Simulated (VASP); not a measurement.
Lu2Se3:

```xyz
5
Lattice="4.0506 0.0000 0.0000 -2.0253 3.5079 0.0000 0.0000 0.0000 10.6052" Properties=species:S:1:pos:R:3 pbc="T T T"
Lu    2.0253    1.1693    1.8579
Lu    0.0000    2.3386    8.7473
Se    2.0253    1.1693    7.3811
Se    0.0000    2.3386    3.2241
Se    0.0000    0.0000    0.0000
```

The cell was built by a generator and needn't be a form met in nature.

Program: VASP 6.6.1. Alike in all runs: task band structure; potentials or basis VASP PAW PBE potentials, release 64 (Lu, Se); no spin polarisation; cell as given; k mesh 6 × 6 × 3; cutoff (eV) 520; smearing fermi-dirac 0.05 eV.

Question: Order these runs on this cell by their pressure, lowest first.
A. level LDA
B. level BLYP
C. level SCAN
D. level PW91

Answer: A (-3.9 GPa), C (-1.6 GPa), D (0.2 GPa), B (2.8 GPa).

Caveats: the PAW data sets were made with another functional, which shifts forces and pressure a little; this functional lacks dispersion, which binds the layers, so the pressure and a relaxed spacing across them are unreliable (some runs).

Runs at the PBE level aren't shown here.

Wall times with 5 atoms in the input: PW91 band structure, 9.3 min; LDA band structure, 9.4 min; BLYP band structure, 9.5 min; SCAN band structure, 33 min. They ran on one MPI rank of Intel Xeon Platinum 8488C (Sapphire Rapids). This isn't a like-for-like benchmark. The hosts were shared, so the times are rough.
